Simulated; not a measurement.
Slab of fcc Pd (100), 4 layers

The slab is cut from the fcc crystal, the stable phase, as relaxed on PAW files (15.34 Å³/atom), with 16 Å of vacuum and a dipole correction:

```yaml
crystal:
  lattice:
    - [2.78887, 0.00000, 0.00000]
    - [0.00000, 2.78887, 0.00000]
    - [0.00000, 0.00000, 21.91610]
  atoms:
    - { symbol: Pd, position: [0.25000, 0.25000, 0.36503] }
    - { symbol: Pd, position: [0.75000, 0.75000, 0.45501] }
    - { symbol: Pd, position: [0.25000, 0.25000, 0.54499] }
    - { symbol: Pd, position: [0.75000, 0.75000, 0.63497] }
```

All numbers are PBE results (scalar-relativistic) from the program, with a Γ-centred 12×12×1 k mesh, Fermi–Dirac smearing of 0.05 eV, no spin polarisation. Methods: LAPW: all electrons, basis error target 1 meV/atom; PAW: frozen-core files, cutoff 420 eV.

The bulk energy comes from a cell in the slab's orientation on a 12×12×8 mesh. The surface energy is (E(slab) − N·E(bulk))/2A at zero smearing, the mean of both faces; thin slabs carry quantum-size effects.

Task: As cut, the LAPW slab lies 1.503 eV above 4 atoms of bulk. What surface energy is that?

Result: Over two faces of 7.78 Å² it is 96.6 meV/Å², and times 16.02 J/m² per eV/Å² that gives γ = 1.548 J/m².

Task: What do relaxation and the other method give, and what work function comes out?

Result: 

```csv
method,γ as cut (J/m²),γ relaxed (J/m²),Φ as cut (eV),Φ relaxed (eV)
LAPW,1.548,1.540,5.09,5.08
PAW,1.544,1.537,5.09,5.08
```

Task: How do the spacings between the planes relax?

Result: From the bottom face up: d12 -1.8 % of 1.972 Å, d23 -1.0 % of 1.972 Å, d34 -1.8 % of 1.972 Å.

Task: What changes if the images along the normal are cut off in place of the dipole correction?

Result: LAPW then gives: no gap, work function 5.08 eV; PAW: no gap, work function 5.08 eV.

Task: What changes if the vacuum is set to 22 Å?

Result: LAPW then gives: no gap, work function 5.08 eV; PAW: no gap, work function 5.08 eV.

Task: A 3d core hole is made on one atom of each kind in every 1×1 cell (PAW hole dataset, neutral cell, valence without spin). What does it cost by layer?

Result: layer 1 334.25 eV, layer 2 334.69 eV. Shifts between layers mean more than the absolute values, and a whole layer of holes screens otherwise than one hole.

Task: In the relaxed 1×1 cell, replace the outer, then the middle Pd by Ag, which changes a whole layer. What shift does this Z+1 picture give?

Result: E(outer) − E(middle) = -0.37 eV by LAPW and -0.37 eV by PAW; a positive value puts the surface line at higher binding energy.

Timing: 15 timed runs behind this (inputs of 2 to 4 atoms) took 2.8 s to 2.9 min of wall time each (median 52 s), on one thread of Intel Xeon Platinum 8488C (Sapphire Rapids). Launch command: `dft run input.yaml --threads 1 --pin off --max-ram 3584MiB --backend cpu --events-out ev --progress --plain --runs-dir out`. The hosts were shared with other jobs. The program was a development build.
